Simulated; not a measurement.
# La started on a Ga site and Ga started on a La site in perovskite LaGaO3, 40 atoms, charge 0, part 3 of 3

PAW. Earlier steps stand in the parts before.

### Step 4. r²SCAN on the same atoms

File in.yaml:

```yaml
crystal:
  lattice:
    - [7.729308, 0.000000, 0.000000]
    - [0.000000, 7.729308, 0.000000]
    - [0.000000, 0.000000, 7.729308]
  atoms:
    - { symbol: Ga, position: [0.922674, 0.946050, 0.993447] }
    - { symbol: Ga, position: [0.240583, 0.250821, 0.745401] }
    - { symbol: Ga, position: [0.256788, 0.751115, 0.247257] }
    - { symbol: Ga, position: [0.250678, 0.763769, 0.751060] }
    - { symbol: Ga, position: [0.744969, 0.241661, 0.255264] }
    - { symbol: Ga, position: [0.757596, 0.249375, 0.751404] }
    - { symbol: Ga, position: [0.741090, 0.744139, 0.258997] }
    - { symbol: Ga, position: [0.743990, 0.743187, 0.742298] }
    - { symbol: La, position: [0.976788, 0.986781, 0.516880] }
    - { symbol: La, position: [0.017331, 0.540444, 0.993964] }
    - { symbol: La, position: [0.985379, 0.481793, 0.500523] }
    - { symbol: La, position: [0.516885, 0.010986, 0.986855] }
    - { symbol: La, position: [0.492137, 0.994394, 0.510515] }
    - { symbol: La, position: [0.514068, 0.510774, 0.995550] }
    - { symbol: La, position: [0.469038, 0.486119, 0.501973] }
    - { symbol: La, position: [0.212017, 0.208476, 0.207922] }
    - { symbol: O, position: [0.239901, 0.345445, 0.963819] }
    - { symbol: O, position: [0.291411, 0.226117, 0.505992] }
    - { symbol: O, position: [0.289557, 0.716458, 0.994574] }
    - { symbol: O, position: [0.218560, 0.804666, 0.501354] }
    - { symbol: O, position: [0.835724, 0.170298, 0.008046] }
    - { symbol: O, position: [0.689331, 0.283392, 0.505921] }
    - { symbol: O, position: [0.726814, 0.786243, 0.002147] }
    - { symbol: O, position: [0.796973, 0.720346, 0.501462] }
    - { symbol: O, position: [0.965696, 0.227551, 0.340801] }
    - { symbol: O, position: [0.996246, 0.236656, 0.701434] }
    - { symbol: O, position: [0.013593, 0.838812, 0.192855] }
    - { symbol: O, position: [0.997414, 0.803562, 0.805451] }
    - { symbol: O, position: [0.517798, 0.277342, 0.188777] }
    - { symbol: O, position: [0.518665, 0.266762, 0.801174] }
    - { symbol: O, position: [0.505962, 0.676422, 0.278516] }
    - { symbol: O, position: [0.501246, 0.728811, 0.713713] }
    - { symbol: O, position: [0.357820, 0.967544, 0.235195] }
    - { symbol: O, position: [0.280230, 0.010640, 0.793669] }
    - { symbol: O, position: [0.195997, 0.515618, 0.278723] }
    - { symbol: O, position: [0.218745, 0.518756, 0.693062] }
    - { symbol: O, position: [0.714469, 0.988275, 0.297406] }
    - { symbol: O, position: [0.729832, 0.994346, 0.720616] }
    - { symbol: O, position: [0.803499, 0.505217, 0.207501] }
    - { symbol: O, position: [0.780773, 0.503097, 0.792883] }
  symmetry: { detect: false }
kpoints:
  mp_grid: { grid: [1, 1, 1], shift: [0.25, 0.25, 0.25] }
hamiltonian:
  xc: r2scan
scf:
  occupations: { method: fermi_dirac, width: 0.01 }
output:
  forces: true
  eigenvalues: true
  populations: true
  eigenstates: { kpoints: [[0.25, 0.25, 0.25]], e_range: [-6.0, 6.0], localisation: true }
```

Command:

```
dft run in.yaml --threads 8 --pin off --max-ram 13300MiB --runs-dir r --events-out ev --progress --plain
```

Standard output:

```text
La: projections on atomic orbitals take those of the free atom [Kr 4d10] 4f0 5s2 5p6 5d1 6s2, of charge +0.00 (hamiltonian.pseudopotentials.projection_atoms); the dataset's partial waves leave at most 1.9e-5 of an orbital's norm unspanned inside its sphere
Pseudopotentials: kind: paw
Functional definition: r2SCAN
  parameter k0 = 0.174
  parameter k1 = 0.065
  parameter a1 = 4.9479
  exchange = r2scan_x(k0 = k0, k1 = k1, a1 = a1)
  correlation = r2scan_c
Crystal: 40 atoms, lattice volume = 461.766 Å³
Basis set: ecut = 500 eV, 11753 PW (Γ), exchange–correlation on 240×240×240 points (64 copies of the dense FFT grid, shifted against one another)
Bands: 208, of which v1, the nominal top of the filled ones, is band 168 counted from 1 (167 counted from 0)
Symmetry: 1 space group operations
k-points: 1
Non-local potential: Ga, projectors of the file, l = 0: 2, l = 1: 2, l = 2: 3, l = 3: 1
Non-local potential: La, projectors of the file, l = 0: 3, l = 1: 2, l = 2: 2, l = 3: 3
Non-local potential: O, projectors of the file, l = 0: 2, l = 1: 2, l = 2: 1
PAW form: soft (Blöchl's): semilocal exchange-correlation on the pseudo side does not see the compensation charge
PAW frozen core: Ga, regenerated for the run's functional (the file was generated under x = pbe(κ = 0.804, μ = 0.2195149727645171), c = pbe(β = 0.06672455060314922))
PAW frozen core: La, regenerated for the run's functional (the file was generated under x = pbe(κ = 0.804, μ = 0.2195149727645171), c = pbe(β = 0.06672455060314922))
PAW frozen core: O, regenerated for the run's functional (the file was generated under x = pbe(κ = 0.804, μ = 0.2195149727645171), c = pbe(β = 0.06672455060314922))
PAW one-centre angular grid: Ga, 590 points (default); XC on 160 Gauss nodes
PAW one-centre angular grid: La, 974 points (default); XC on 160 Gauss nodes
PAW one-centre angular grid: O, 302 points (default); XC on 160 Gauss nodes
Initial density: superposition of atomic densities (neutral atoms: chi_scale 0, normalization atom), corrected by the library's trained network
Initial wavefunctions: pseudopotential atomic-orbital guess
Functional: x = r2scan, c = r2scan; τ floored in thin density (d = 2e-4 eV/Å³)
SCF iter   1: F=—  HF=-94134.627350 eV  |F-HF|=—  |Δ(HF+E_count)|=         —  Δρ=1.44e-2  dr2=9.71e-1  dr2_τ=1.89e0  ethr=1.77e-3  ⟨swp⟩=6.0  Hψ=808  notcnv=0  defer=25
preconditioner: auto → Resta (q_TF=auto, 2.587 Å⁻¹)  ε∞=4.7  [insulator: Δε(μ)=4.224 eV  Ē_g=16.429 eV  σ=0.010 eV  W_gap=1.00  n_scr=146 (ndim 8)  ℏωp=31.7 eV  f_vac=0.001  D(μ)=0.00/eV (n_scr^D=0)  ε∞_Penn≈4.7]
SCF iter   2: F=—  HF=-94135.803510 eV  |F-HF|=—  |Δ(HF+E_count)|=    1.18e0  Δρ=6.68e-3  dr2=1.54e-1  dr2_τ=1.50e-2  ethr=2.89e-4  ⟨swp⟩=4.0  Hψ=417  notcnv=0  defer=36
SCF iter   3: F=—  HF=-94135.783957 eV  |F-HF|=—  |Δ(HF+E_count)|=   1.96e-2  Δρ=2.84e-3  dr2=1.55e-2  dr2_τ=1.42e-3  ethr=4.59e-5  ⟨swp⟩=7.0  Hψ=313  notcnv=0  defer=36
SCF iter   4: F=—  HF=-94135.782719 eV  |F-HF|=—  |Δ(HF+E_count)|=   1.24e-3  Δρ=6.32e-4  dr2=2.01e-3  dr2_τ=2.82e-4  ethr=4.63e-6  ⟨swp⟩=6.0  Hψ=345  notcnv=0  defer=36
SCF iter   5: F=—  HF=-94135.782225 eV  |F-HF|=—  |Δ(HF+E_count)|=   4.94e-4  Δρ=2.41e-4  dr2=1.99e-4  dr2_τ=1.84e-5  ethr=5.98e-7  ⟨swp⟩=2.0  Hψ=380  notcnv=0  defer=36
SCF iter   6: F=—  HF=-94135.782318 eV  |F-HF|=—  |Δ(HF+E_count)|=   9.30e-5  Δρ=6.73e-5  dr2=1.77e-5  dr2_τ=2.03e-6  ethr=5.91e-8  ⟨swp⟩=2.0  Hψ=344  notcnv=0  defer=36
SCF iter   7: F=—  HF=-94135.782022 eV  |F-HF|=—  |Δ(HF+E_count)|=   2.96e-4  Δρ=3.48e-5  dr2=4.61e-6  dr2_τ=6.35e-7  ethr=5.26e-9  ⟨swp⟩=2.0  Hψ=332  notcnv=0  defer=36
SCF iter   8: F=—  HF=-94135.782021 eV  |F-HF|=—  |Δ(HF+E_count)|=   5.54e-7  Δρ=7.74e-6  dr2=3.04e-7  dr2_τ=1.72e-8  ethr=1.37e-9  ⟨swp⟩=3.0  Hψ=333  notcnv=0  defer=36
SCF iter   9: F=—  HF=-94135.782022 eV  |F-HF|=—  |Δ(HF+E_count)|=   8.81e-8  Δρ=5.44e-6  dr2=1.15e-7  dr2_τ=1.48e-8  ethr=2.98e-11  ⟨swp⟩=16.0  Hψ=1252  notcnv=0
SCF iter  10: F=-94135.782022 eV  HF=-94135.782022 eV  |F-HF|=4.37e-11  |Δ(HF+E_count)|=   2.81e-8  Δρ=9.80e-7  dr2=4.03e-9  dr2_τ=4.49e-10  ethr=2.98e-11  ⟨swp⟩=4.0  Hψ=707  notcnv=0
SCF 1 converged in 10 iterations: F = -94135.782022 eV  dr2 = 4.03e-9
NSCF: frozen V_eff on 1 k-points
SCF converged after 10 iterations
Free energy (F): -94135.782022 eV
Harris-Foulkes:  -94135.782022 eV  (|F-HF|=4.37e-11)
Internal energy: -94135.782022 eV  (E = F + TS)
E sigma→0 (E₀):  -94135.782022 eV
Fermi energy:    13.427308 eV
--- Per-component energies (eV) ---
  E_band       = 392.668773
  E_kinetic    = 6786.683143
  E_local      = -23990.068622  (includes V_loc(G=0)·N_el)
  E_nonlocal   = 5394.604998
  E_hartree    = 10616.231078
  E_xc         = -3346.555025
  E_vxc        = -4332.138658  (∫ρ·V_xc dr)
  E_paw        = -63468.600814  (= ΣΔE_a)
  E_vpaw       = -4948.980862  (= ΣTr[D̂ρ^β])
  E_aug_tail   = 0.024448  (compensation charges beyond the density's cutoff)
  E_vtau       = 250.085235  (kinetic-family band-sum trace: ∫τ·v_τ [+ j·A + Jᵃ·Aᵃ] dr)
  E_ewald      = -26122.658185
  E_core_change = -5.443042  (= ΣΔE_core)
  E_smearing   = -0.000000  (= −TS)
  E_closure    = 0.000000  (closes the sum)
  Σ components = -94135.782022   (vs F -94135.782022, Δ=0.00e0)
--- Forces (eV/Å), atoms counted from 1 ---
  atom   1  Ga    -0.01421736    -0.06792805     0.01960252
  atom   2  Ga    -0.03242713    -0.00148663     0.02592194
  atom   3  Ga     0.05123746     0.01939718    -0.00443159
  atom   4  Ga     0.01989145    -0.00305377     0.01294772
  atom   5  Ga     0.02537985    -0.00914131     0.05900153
  atom   6  Ga    -0.01218634     0.00937950    -0.04663781
  atom   7  Ga    -0.06291872    -0.00528285     0.02461367
  atom   8  Ga    -0.02602877     0.00777270    -0.02072101
  atom   9  La     0.10382839     0.02624696    -0.05809775
  atom  10  La    -0.02044769    -0.16205328     0.00824730
  atom  11  La     0.03287311     0.09171417     0.00724663
  atom  12  La    -0.08151661    -0.02439050     0.05325875
  atom  13  La     0.01408661     0.02168990    -0.01817443
  atom  14  La     0.00486390     0.00744333     0.00062295
  atom  15  La     0.07440603     0.01042167    -0.03326246
  atom  16  La    -0.15641447    -0.14227494    -0.14967372
  atom  17  O     -0.02360468    -0.13666586    -0.25059659
  atom  18  O     -0.08818402     0.00535035     0.28329946
  atom  19  O     -0.07013758     0.14899316    -0.01408801
  atom  20  O      0.05375603    -0.14298849     0.01505351
  atom  21  O      0.04795189    -0.10535078     0.01370586
  atom  22  O      0.13838643    -0.07024211     0.00948149
  atom  23  O      0.19490645     0.04383204     0.01661351
  atom  24  O     -0.19206675     0.03540259     0.00786575
  atom  25  O     -0.26591478     0.00167381    -0.12615468
  atom  26  O     -0.00216148     0.01581900     0.20284535
  atom  27  O      0.00217285     0.04963251    -0.14073138
  atom  28  O     -0.03195459     0.06775055     0.05684948
  atom  29  O      0.29167265    -0.03032221     0.12839649
  atom  30  O      0.09191485    -0.02076209    -0.13407074
  atom  31  O      0.08155697     0.20886512    -0.03439312
  atom  32  O      0.06614716     0.05374205     0.10529330
  atom  33  O     -0.11309378    -0.26915022    -0.00063637
  atom  34  O     -0.16253423     0.00080259    -0.07298200
  atom  35  O      0.09440356     0.28238265    -0.03696045
  atom  36  O      0.04223970     0.08122242     0.15854992
  atom  37  O      0.06098040    -0.03528434    -0.14736828
  atom  38  O      0.06626537    -0.00275819     0.11163556
  atom  39  O     -0.12961199     0.03285396     0.10073538
  atom  40  O     -0.07348957     0.00680945    -0.13283552
  max |Σ_I F_I| component: 6.20e-5 eV/Å
--- Band table (eV) ---
  k-point 0: bands = ["-19.4274", "-19.3915", "-19.2831", "-19.2009", "-19.1392", "-19.1029", "-18.9832", "-18.6455", "-8.5580", "-8.2586", "-8.1146", "-7.9349", "-7.7888", "-7.7621", "-7.5512", "-7.4308", "-7.2893", "-7.1735", "-7.1260", "-7.0518", "-7.0421", "-6.9867", "-6.8569", "-6.7631", "-6.6824", "-6.6174", "-6.5962", "-6.5371", "-6.4636", "-6.3842", "-6.3357", "-6.1859", "-3.0839", "-2.9985", "-2.8441", "-2.7951", "-2.7605", "-2.7278", "-2.6866", "-2.6769", "-2.6349", "-2.6151", "-2.5810", "-2.5479", "-2.5143", "-2.4812", "-2.4463", "-2.4369", "-2.3743", "-2.3034", "-2.2826", "-2.2333", "-2.1824", "-2.1484", "-2.0971", "-2.0662", "-2.0130", "-1.9898", "-1.9657", "-1.9398", "-1.9047", "-1.8924", "-1.8523", "-1.8308", "-1.8075", "-1.7670", "-1.7392", "-1.7209", "-1.7090", "-1.6644", "-1.6442", "-1.6184", "-1.6035", "-1.5901", "-1.5763", "-1.5552", "-1.5239", "-1.4970", "-1.4816", "-1.4766", "-1.4605", "-1.4487", "-1.4413", "-1.4153", "-1.3970", "-1.3577", "-1.3256", "-1.2768", "-1.2569", "-1.0997", "-1.0709", "-0.9464", "-0.8904", "-0.6998", "-0.4311", "-0.3507", "3.9749", "4.7994", "4.9256", "5.1721", "5.2857", "5.7014", "5.9152", "6.2879", "6.7543", "6.9326", "7.1290", "7.2997", "7.4214", "7.5038", "7.5961", "7.6499", "7.7226", "7.7704", "7.8733", "7.9659", "8.0210", "8.1095", "8.2315", "8.3753", "8.5370", "8.6409", "8.6893", "8.7942", "8.8562", "8.9028", "8.9903", "9.0515", "9.1332", "9.1953", "9.2146", "9.2691", "9.3299", "9.3910", "9.4453", "9.4856", "9.5590", "9.5865", "9.6729", "9.7136", "9.7587", "9.8290", "9.8548", "9.9002", "9.9443", "10.0218", "10.0781", "10.1467", "10.1883", "10.2192", "10.2486", "10.3426", "10.3681", "10.3820", "10.4486", "10.5158", "10.5761", "10.6162", "10.6647", "10.6935", "10.7681", "10.8105", "10.8805", "10.9504", "10.9978", "11.0701", "11.2086", "11.3901", "15.4645", "16.5947", "16.6569", "16.7645", "16.8384", "16.9088", "16.9443", "16.9861", "17.0139", "17.0363", "17.0508", "17.0850", "17.0866", "17.1111", "17.1210", "17.1495", "17.1614", "17.1779", "17.1921", "17.2006", "17.2144", "17.2238", "17.2465", "17.2594", "17.2712", "17.2826", "17.2930", "17.3108", "17.3243", "17.3467", "17.3649", "17.3668", "17.3874", "17.4164", "17.4226", "17.4346", "17.4571", "17.4682", "17.4956", "17.5122"]
--- Löwdin populations: 40 sites ---
  site symbol       q [e]
     0     Ga     11.9810
     1     Ga     12.0288
     2     Ga     12.0344
     3     Ga     12.0347
     4     Ga     12.0305
     5     Ga     12.0313
     6     Ga     12.0275
     7     Ga     12.0335
     8     La      9.9254
     9     La      9.9219
    10     La      9.9664
    11     La      9.9321
    12     La      9.9126
    13     La      9.9262
    14     La      9.9263
    15     La     10.1834
    16      O      6.5276
    17      O      6.5799
    18      O      6.6383
    19      O      6.6510
    20      O      6.6758
    21      O      6.6465
    22      O      6.6492
    23      O      6.6415
    24      O      6.5051
    25      O      6.6452
    26      O      6.6808
    27      O      6.6433
    28      O      6.5984
    29      O      6.6394
    30      O      6.6336
    31      O      6.6709
    32      O      6.5246
    33      O      6.6695
    34      O      6.6075
    35      O      6.6328
    36      O      6.6591
    37      O      6.6503
    38      O      6.6544
    39      O      6.6591
  spilling = 0.003036 (of n_electrons = 336.000000)
```

It took 15 s on 8 threads of Intel Xeon Platinum 8259CL at 2.50GHz, shared host; peak memory 1.8 GiB.

At the single k point (¼, ¼, ¼) the filled levels end at 11.390 eV and the empty ones begin at 15.465 eV, a spacing of 4.07 eV.

The states next to the gap (eigenstates.tsv), from the top filled level:

| level (eV) | spin | filling | atoms sharing it | main element | its share | largest atom |
| --- | --- | --- | --- | --- | --- | --- |
| -0.58 | both | 2.00 | 17.6 | O | 0.91 | O37 (0.11) |
| -0.51 | both | 2.00 | 19.5 | O | 0.91 | O37 (0.11) |
| -0.44 | both | 2.00 | 21.8 | O | 0.90 | – |
| -0.39 | both | 2.00 | 20.6 | O | 0.91 | O19 (0.10) |
| -0.32 | both | 2.00 | 12.5 | O | 0.91 | O30 (0.20) |
| -0.18 | both | 2.00 | 12.0 | O | 0.88 | O33 (0.19) |
| 0.00 | both | 2.00 | 7.9 | O | 0.89 | O36 (0.26) |
| 4.07 | both | 0.00 | 8.0 | O | 0.49 | Ga1 (0.30) |

On these atoms r²SCAN leaves forces up to 0.32 eV/Å (on O29), as they were relaxed at another level of theory (and may have been on other k points).

### Step 5. Outcome

What follows sums up all 3 parts.

| level | time | top filled to lowest empty (eV) |
| --- | --- | --- |
| PBEsol, relaxation | 92 s (8 CPU threads) | 3.52 |
| HSE06 | 1.7 min (8 CPU threads) | 5.21 |
| r²SCAN | 15 s (8 CPU threads) | 4.07 |

```
     quantity                               value
   relaxation  21 recorded steps, 14.38 eV gained
largest shift       0.88 Å (O33 and others alike)
```

**Reading.** The relaxation lowers the energy by 14.38 eV; the largest shift is 0.88 Å (O33 and others alike). At the same k points, PBEsol gives a spacing 1.69 eV smaller and r²SCAN gives a spacing 1.13 eV smaller than the 5.21 eV of HSE06. In a defect cell this spacing can involve defect levels, so it need not be the gap. Exact exchange costs time: HSE06 ran about 6.9 times as long as r²SCAN on the same kind of device.
